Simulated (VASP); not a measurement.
# Ti (R-3m) in VASP: further runs, part 2 of 2

VASP 6.6.1. Earlier steps stand in the parts before.

**4. Single point, r2SCAN**

This run uses another cell than the first one, of 17.71 Å³/atom, 1.019 times its volume.

Input file POSCAR:

```
Ti
1.0
   -1.4276907929      1.4276907929      2.1720232679
    1.4276907929     -1.4276907929      2.1720232679
    1.4276907929      1.4276907929     -2.1720232679
Ti
1
Direct
    0.0000000000      0.0000000000      0.0000000000
```

Input file INCAR.step1:

```
  PREC = Accurate
  ENCUT = 520
  ISMEAR = 0
  SIGMA = 0.1
  LREAL = False
  LASPH = True
  NELM = 100
  NBANDS = 12
  GGA = PE
  ALGO = Normal
  EDIFF = 1E-4
  LWAVE = True
  LCHARG = False
```

Input file INCAR.step2:

```
  PREC = Accurate
  ENCUT = 520
  EDIFF = 1E-6
  ISMEAR = 0
  SIGMA = 0.1
  LREAL = False
  LASPH = True
  NELM = 100
  ALGO = Normal
  ISIF = 2
  LWAVE = False
  LCHARG = False
  METAGGA = R2SCAN
  LMIXTAU = True
  NBANDS = 12
  ISTART = 1
```

Input file KPOINTS:

```
regular mesh
0
Gamma
  8 8 8
```

Potentials or basis: VASP PAW PBE potentials, release 64 (Ti_sv).

On the command line:

```bash
cat potpaw_PBE.64/Ti_sv/POTCAR > POTCAR
cp INCAR.step1 INCAR
mpirun -np 1 vasp_std > vasp.out
cp INCAR.step2 INCAR
mpirun -np 1 vasp_std > vasp.out
```

OUTCAR:

```text
PREC = Accurate
   ENCUT = 520
   EDIFF = 1E-6
   ISMEAR = 0
   LREAL = False
   LASPH = True
   NELM = 100
   ISIF = 2
   METAGGA = R2SCAN
   ISTART = 1

 ion  position               nearest neighbor table
   1  0.000  0.000  0.000-

  LATTYP: Found a body centered tetragonal cell.
 ALAT       =     2.8553815858
 C/A-ratio  =     1.5213541186

  Lattice vectors:

 A1 = (  -1.4276907929,   1.4276907929,   2.1720232679)
 A2 = (   1.4276907929,  -1.4276907929,   2.1720232679)
 A3 = (   1.4276907929,   1.4276907929,  -2.1720232679)

Analysis of symmetry for initial positions (statically):
=====================================================================
 Subroutine PRICEL returns:
 Original cell was already a primitive cell.

 Routine SETGRP: Setting up the symmetry group for a
 body centered tetragonal supercell.

 Subroutine GETGRP returns: Found 16 space group operations
 (whereof 16 operations were pure point group operations)
 out of a pool of 16 trial point group operations.

The static configuration has the point symmetry D_4h.

Analysis of symmetry for dynamics (positions and initial velocities):
[... 170 lines left out ...]
      3     -25.9116      2.00000
      4     -25.9116      2.00000
      5       1.6013      2.00000
      6       8.6223      0.00000
      7       9.2076      0.00000
      8       9.2077      0.00000
      9      10.3719      0.00000
     10      11.0564      0.00000
     11      23.7931      0.00000
     12      27.3295      0.00000
[... 331 lines left out ...]
 k-point    24 :       0.3750    0.1250    0.1250
  band No.  band energies     occupation
      1     -50.9505      2.00000
      2     -26.4890      2.00000
      3     -26.1724      2.00000
      4     -26.0679      2.00000
      5       6.4065      2.00000
      6       7.1022      2.00000
      7       8.4823      0.00000
      8       9.6559      0.00000
      9      11.6347      0.00000
     10      13.6430      0.00000
     11      16.2542      0.00000
     12      22.3230      0.00000

 [... further k-points ...]

------------------------ aborting loop because EDIFF is reached ----------------------------------------

  FORCE on cell =-STRESS in cart. coord.  units (eV):
  Direction    XX          YY          ZZ          XY          YZ          ZX
  --------------------------------------------------------------------------------------
  -------------------------------------------------------------------------------------
  Total       -0.0697008     -0.0697008     -0.3574837      0.0000000     -0.0000000      0.0000000
  in kB       -6.3060221     -6.3060221    -32.3425354      0.0000000     -0.0000000      0.0000000
  external PRESSURE =     -14.9848599 kB  Pullay stress =       0.0000000 kB

 VOLUME and BASIS-vectors are now :
 -----------------------------------------------------------------------------
  energy-cutoff  :      520.00
  volume of cell :       17.71
      direct lattice vectors                 reciprocal lattice vectors
    -1.427690793  1.427690793  2.172023268     0.000000000  0.350215889  0.230200112
     1.427690793 -1.427690793  2.172023268     0.350215889  0.000000000  0.230200112
     1.427690793  1.427690793 -2.172023268     0.350215889  0.350215889  0.000000000

 POSITION                                       TOTAL-FORCE (eV/Angst)
 -----------------------------------------------------------------------------------
      0.00000      0.00000      0.00000         0.000000     -0.000000     -0.000000
 -----------------------------------------------------------------------------------
    total drift:                                0.000000     -0.000000     -0.000000

  FREE ENERGIE OF THE ION-ELECTRON SYSTEM (eV)
  ---------------------------------------------------
  free  energy   TOTEN  =       -12.8768693401 eV

  energy  without entropy=      -12.8708834174  energy(sigma->0) =      -12.87387638
```

OUTCAR.step1:

```text
PREC = Accurate
   ENCUT = 520
   ISMEAR = 0
   LREAL = False
   LASPH = True
   NELM = 100
[... 577 lines left out ...]

 POSITION                                       TOTAL-FORCE (eV/Angst)
 -----------------------------------------------------------------------------------
      0.00000      0.00000      0.00000         0.000000      0.000000      0.000000
 -----------------------------------------------------------------------------------
    total drift:                               -0.000000      0.000000      0.000000

  FREE ENERGIE OF THE ION-ELECTRON SYSTEM (eV)
  ---------------------------------------------------
  free  energy   TOTEN  =        -7.7691688525 eV

  energy  without entropy=       -7.7591754640  energy(sigma->0) =       -7.76417216
```

OSZICAR.step1:

```text
N       E                     dE             d eps       ncg     rms          rms(c)
DAV:   1     0.857952149632E+02    0.85795E+02   -0.65458E+03  1416   0.119E+03
DAV:   2    -0.442209351167E+01   -0.90217E+02   -0.87842E+02  1440   0.294E+02
DAV:   3    -0.875597617132E+01   -0.43339E+01   -0.42977E+01  1984   0.652E+01
DAV:   4    -0.883394631396E+01   -0.77970E-01   -0.77906E-01  1628   0.757E+00
DAV:   5    -0.883549925053E+01   -0.15529E-02   -0.15529E-02  1696   0.989E-01    0.818E+00
DAV:   6    -0.777836881713E+01    0.10571E+01   -0.21836E+00  1536   0.219E+01    0.211E+00
DAV:   7    -0.776099922883E+01    0.17370E-01   -0.10213E-01  1716   0.368E+00    0.126E+00
DAV:   8    -0.776890494958E+01   -0.79057E-02   -0.37171E-02  1480   0.254E+00    0.185E-01
DAV:   9    -0.776915609693E+01   -0.25115E-03   -0.46419E-03  1776   0.803E-01    0.874E-02
DAV:  10    -0.776916885249E+01   -0.12756E-04   -0.28727E-04  1564   0.207E-01
   1 F= -.77691689E+01 E0= -.77641722E+01  d E =-.999339E-02
```

It took 39 s on 1 thread of Intel Xeon Platinum 8259CL at 2.50GHz (Skylake/Cascade Lake), shared host; peak memory 0.15 GiB.

Results:

```
Free energy            : -12.8769 eV
Pressure               : -1.5 GPa
Band gap on the k mesh : none (metal or under the smearing width)
```

Stress tensor (GPa, compression positive):
```
-0.63  0.00  0.00
 0.00 -0.63  0.00
 0.00  0.00 -3.23
```

Caveat: the k mesh is coarse (spacing up to 0.39 Å⁻¹), so the values aren't converged; the PAW data sets were made with another functional, which shifts forces and pressure a little.

**5. Single point, r2SCAN**

This run uses another cell than the first one, of 17.82 Å³/atom, 1.025 times its volume.

Input file POSCAR:

```
Ti
1.0
    2.6120080534      0.0000000000      0.0000000000
    0.0000000000      2.6120080534      0.0000000000
    0.0000000000      0.0000000000      2.6120080534
Ti
1
Direct
    0.0000000000      0.0000000000      0.0000000000
```

Input file INCAR.step1:

```
PREC     = Accurate       # precision mode
ENCUT    = 520            # plane-wave cutoff, eV
ISMEAR   = 0              # smearing method
SIGMA    = 0.1            # smearing width, eV
LREAL    = F              # projectors in reciprocal space
LASPH    = T              # aspherical terms in the spheres
NELM     = 100            # most SCF steps
NBANDS   = 12             # bands
GGA      = PE             # functional
ALGO     = Normal         # electronic algorithm
EDIFF    = 1E-4           # SCF threshold, eV
LWAVE    = T              # write WAVECAR
LCHARG   = F              # write CHGCAR
```

Input file INCAR.step2:

```
PREC     = Accurate       # precision mode
ENCUT    = 520            # plane-wave cutoff, eV
EDIFF    = 1E-6           # SCF threshold, eV
ISMEAR   = 0              # smearing method
SIGMA    = 0.1            # smearing width, eV
LREAL    = F              # projectors in reciprocal space
LASPH    = T              # aspherical terms in the spheres
NELM     = 100            # most SCF steps
ALGO     = Normal         # electronic algorithm
ISIF     = 2              # what is computed and relaxed
LWAVE    = F              # write WAVECAR
LCHARG   = F              # write CHGCAR
METAGGA  = R2SCAN         # meta-GGA
LMIXTAU  = T            
NBANDS   = 12             # bands
ISTART   = 1
```

Input file KPOINTS:

```
Automatic mesh
0
Gamma
  8 8 8
```

On the command line:

```bash
cat potpaw_PBE.64/Ti_sv/POTCAR > POTCAR
cp INCAR.step1 INCAR
mpirun -np 1 vasp_std > vasp.out
cp INCAR.step2 INCAR
mpirun -np 1 vasp_std > vasp.out
```

It took 28 s on 1 thread of Intel Xeon Platinum 8259CL at 2.50GHz (Skylake/Cascade Lake), shared host; peak memory 0.13 GiB.

It converged, with:

```
Free energy            : -12.0355 eV
Pressure               : 2.5 GPa
Band gap on the k mesh : none (metal or under the smearing width)
```

Levels at points of the mesh, in eV from the Fermi level:
```tsv
k point	band 2	band 3	band 4	band 5	band 6	band 7	band 8	band 9	band 10	band 11
(0.00, 0.00, 0.00)	-33.44	-33.44	-33.44	-6.09	-1.40	-1.40	4.50	4.50	4.50	17.01
(0.50, 0.00, 0.00)	-34.43	-33.35	-33.35	-1.86	-0.62	-0.39	2.49	2.49	4.68	7.91
(0.50, 0.50, 0.00)	-34.28	-34.28	-33.27	-2.83	-0.05	2.95	2.95	5.46	5.60	5.60
(0.50, 0.50, 0.50)	-34.15	-34.15	-34.15	-1.08	-1.08	-1.08	5.57	5.57	9.32	12.47
```

Caveat: the PAW data sets were made with another functional, which shifts forces and pressure a little.

**6. Single point, r2SCAN**

This run uses another cell than the first one, of 18.13 Å³/atom, 1.043 times its volume.

Input file POSCAR:

```
Ti
1.0
    2.6268863562      0.0000000000      0.0000000000
    0.0000000000      2.6268863562      0.0000000000
    0.0000000000      0.0000000000      2.6268863562
Ti
1
Direct
    0.0000000000      0.0000000000      0.0000000000
```

Input file INCAR.step1:

```
SYSTEM = Ti
PREC     = Accurate       ! precision mode
ENCUT    = 520            ! plane-wave cutoff, eV
ISMEAR   = 0              ! smearing method
SIGMA    = 0.1            ! smearing width, eV
LREAL    = .FALSE.        ! projectors in reciprocal space
LASPH    = .TRUE.         ! aspherical terms in the spheres
NELM     = 100            ! most SCF steps
NBANDS   = 12             ! bands
GGA      = PE             ! functional
ALGO     = Normal         ! electronic algorithm
EDIFF    = 1E-4           ! SCF threshold, eV
LWAVE    = .TRUE.         ! write WAVECAR
LCHARG   = .FALSE.        ! write CHGCAR
```

Input file INCAR.step2:

```
SYSTEM = Ti
PREC     = Accurate       ! precision mode
ENCUT    = 520            ! plane-wave cutoff, eV
EDIFF    = 1E-6           ! SCF threshold, eV
ISMEAR   = 0              ! smearing method
SIGMA    = 0.1            ! smearing width, eV
LREAL    = .FALSE.        ! projectors in reciprocal space
LASPH    = .TRUE.         ! aspherical terms in the spheres
NELM     = 100            ! most SCF steps
ALGO     = Normal         ! electronic algorithm
ISIF     = 2              ! what is computed and relaxed
LWAVE    = .FALSE.        ! write WAVECAR
LCHARG   = .FALSE.        ! write CHGCAR
METAGGA  = R2SCAN         ! meta-GGA
LMIXTAU  = .TRUE.       
NBANDS   = 12             ! bands
ISTART   = 1
```

Input file KPOINTS:

```
Automatic mesh
0
G
  22 22 22
  0 0 0
```

Potentials or basis: VASP PAW PBE potentials, release 64 (Ti_sv).

On the command line:

```bash
cat potpaw_PBE.64/Ti_sv/POTCAR > POTCAR
cp INCAR.step1 INCAR
mpirun -np 1 vasp_std > vasp.out
cp INCAR.step2 INCAR
mpirun -np 1 vasp_std > vasp.out
```

Run time: 4.8 min. Hardware: 1 thread of Intel Xeon Platinum 8259CL at 2.50GHz (Skylake/Cascade Lake), shared host; peak memory 0.18 GiB.

Results (log left out):

- Free energy: -12.0405 eV
- Pressure: 0.4 GPa
- Band gap on the k mesh: none (metal or under the smearing width)

Levels at points of the mesh, in eV from the Fermi level:
| k point | band 4 | band 5 | band 6 | band 7 | band 8 | band 9 |
| --- | --- | --- | --- | --- | --- | --- |
| (0.00, 0.00, 0.00) | -33.58 | -6.10 | -1.42 | -1.42 | 4.32 | 4.32 |
| (0.50, 0.00, 0.00) | -33.49 | -1.92 | -0.65 | -0.46 | 2.37 | 2.37 |
| (0.50, 0.50, 0.00) | -33.42 | -2.83 | -0.11 | 2.81 | 2.81 | 5.27 |
| (0.50, 0.50, 0.50) | -34.25 | -1.12 | -1.12 | -1.12 | 5.38 | 5.38 |

Caveat: the PAW data sets were made with another functional, which shifts forces and pressure a little.

**7. Overview**

```tsv
task	cell	k mesh	cutoff (eV)	mesh quality	gap on the mesh (eV)	pressure (GPa)
single point	R-3m, 17.38 Å³/atom	9 × 9 × 9	520	not flagged	none	0.4
relaxation of cell and atoms	relaxed	9 × 9 × 9	600	not flagged	none	0.0
single point	I4/mmm, 17.71 Å³/atom	8 × 8 × 8	520	coarse	none	-1.5
single point	Pm-3m, 17.82 Å³/atom	8 × 8 × 8	520	not flagged	none	2.5
single point	Pm-3m, 18.13 Å³/atom	22 × 22 × 22	520	not flagged	none	0.4
```

Alike in all rows: level r2SCAN; potentials or basis VASP PAW PBE potentials, release 64 (Ti_sv); no spin polarisation; smearing gaussian 0.1 eV.

Caveats: some runs use coarse meshes; the PAW data sets were made with another functional, which shifts forces and pressure a little.

Absolute energies hang on the potentials; compare differences alone.
